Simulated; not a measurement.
All cells below were computed with r2SCAN (plane-wave PAW, no spin polarisation, atoms fixed as given).

**Question.** Which of them gave these results: no gap, pressure 2.7 GPa, largest force 0.00 eV/Å, largest positive Bader charge +0.07 e?
A.
La (500 eV, 11×11×3 mesh on the cell that ran, as a rule the primitive one, fermi-dirac 0.1 eV)
```cif
data_structure
_symmetry_space_group_name_H-M 'P6_3/mmc'
_symmetry_Int_Tables_number 194
_cell_length_a 3.6492
_cell_length_b 3.6492
_cell_length_c 11.7265
_cell_angle_alpha 90.000
_cell_angle_beta 90.000
_cell_angle_gamma 120.000
_cell_volume 135.24
loop_
_atom_site_label
_atom_site_type_symbol
_atom_site_symmetry_multiplicity
_atom_site_Wyckoff_symbol
_atom_site_fract_x
_atom_site_fract_y
_atom_site_fract_z
_atom_site_occupancy
La1 La 2 a 0.00000 0.00000 0.00000 1
La2 La 2 c 0.33333 0.66667 0.25000 1
```
B.
ZrCl2 (500 eV, 11×11×11 mesh on the cell that ran, as a rule the primitive one, fermi-dirac 0.0649 eV)
```
Zr Cl
1.0
     1.86453    3.22946    0.00000
    -1.86453    3.22946    0.00000
     0.00000   -2.15297    6.09011
Zr Cl
1 2
Direct
  0.00000 0.00000 0.00000
  0.25000 0.25000 0.75000
  0.75000 0.75000 0.25000
```
C.
LaO (500 eV, 11×11×11 mesh on the cell that ran, as a rule the primitive one, fermi-dirac 0.1 eV)
```
La O
1.0
     0.00000    2.62926    2.62926
     2.62926    0.00000    2.62926
     2.62926    2.62926    0.00000
La O
1 1
Direct
  0.00000 0.00000 0.00000
  0.50000 0.50000 0.50000
```

**Answer.** A. The others gave ZrCl2: no gap, -3.7 GPa; LaO: no gap, -7.2 GPa.

Origins: ZrCl2, a known structure type with other elements, at an estimated volume; La, a known structure type with other elements, at an estimated volume; LaO, a known structure type with other elements, at an estimated volume. Caveats for one or more cells: many states at the Fermi level without spin polarisation, so a magnetic state may lie lower.

Timing: 3 timed runs behind this (inputs of 2 to 4 atoms) took 12 to 46 s of wall time each, on one thread (processor not recorded). The program was a development build.
